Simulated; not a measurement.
Level of theory: DFT PBE, scalar-relativistic, plane waves, PAW. Settings: cutoff 420 eV, Γ-centred meshes spaced at most about 0.3 Å⁻¹ (2π included), Gaussian smearing. No spin polarisation in the final relaxations.

These are static total energies at zero pressure.

Two relaxed structures of Y2AlN3:

A.

```yaml
crystal:
  lattice:
    - [3.53184, 0.00000, 0.00000]
    - [-1.76592, 3.05867, 0.00000]
    - [0.00000, 0.00000, 8.78584]
  atoms:
    - { symbol: Y, position: [0.00000, 0.00000, 0.01470] }
    - { symbol: Y, position: [0.33333, 0.66667, 0.65437] }
    - { symbol: Al, position: [0.66667, 0.33333, 0.32542] }
    - { symbol: N, position: [0.66667, 0.33333, 0.11110] }
    - { symbol: N, position: [0.33333, 0.66667, 0.39058] }
    - { symbol: N, position: [0.00000, 0.00000, 0.75385] }
```

B.

```yaml
crystal:
  lattice:
    - [-1.89327, 1.89327, 6.14667]
    - [1.89327, -1.89327, 6.14667]
    - [1.89327, 1.89327, -6.14667]
  atoms:
    - { symbol: Y, position: [0.85660, 0.85660, 0.00000] }
    - { symbol: Y, position: [0.14340, 0.14340, 0.00000] }
    - { symbol: Al, position: [0.50000, 0.50000, 0.00000] }
    - { symbol: N, position: [0.45775, 0.95775, 0.50000] }
    - { symbol: N, position: [0.04225, 0.54225, 0.50000] }
    - { symbol: N, position: [0.75000, 0.25000, 0.50000] }
```

Question: Which form is favoured at zero pressure, and by what margin per atom?

Answer: B is lower, by 76 meV/atom. A has Y and Al ordered on zinc blende sites, space group P3m1 (No. 156), 15.8 Å³/atom and a gap of 1.50 eV on its mesh; B has space group I-4m2 (No. 119), 14.7 Å³/atom and a gap of 1.06 eV. Counting N atoms around Al and Y (those within 1.25 times the shortest such distance or 1.15 times the sum of covalent radii; a plus sign parts nearer from farther groups), A has Y 4, Al 1+3 and B has Y 4+2, Al 4. The denser one is the lower, and pressure would at first widen the difference. In A, Y on its first site has 4 N at 2.21–2.29 Å and 3 Al at 3.41 Å; around Al lie 1 N at 1.88 Å, 3 N at 2.12 Å, 6 Y at 3.41–3.54 Å and 6 Al at 3.53 Å; N on its first site is surrounded by 1 Al at 1.88 Å and 3 Y at 2.21 Å; 3 more sites not described. In B, Y has 4 N at 2.27–2.30 Å, 2 N at 2.97 Å and 4 Al at 3.21 Å; Al is surrounded by 4 N at 1.96 Å and 8 Y at 3.21 Å; around N on a site of symmetry 2mm lie 2 Al at 1.96 Å and 2 Y at 2.27 Å; 1 more site not described. Both come from invented guesses. A third cell relaxed alike, in P-3m1, lies 58 meV/atom below the lower of the two.

Kohn–Sham gaps at this level usually fall short of measured ones. Cells relaxed within their symmetry can be saddle points.

Run times: 3 of the runs behind this (PBE cell relaxation; inputs of 6 atoms) took 96 s to 2.2 min of wall time each, on one thread of Intel Xeon at 2.5 GHz (Skylake/Cascade Lake). Launch command: `dft run input.yaml --threads 1 --pin off --max-ram 2560MiB --backend cpu --events-out ev --progress --plain --runs-dir out`. The hosts were shared, so the times are rough. The program was a development build.
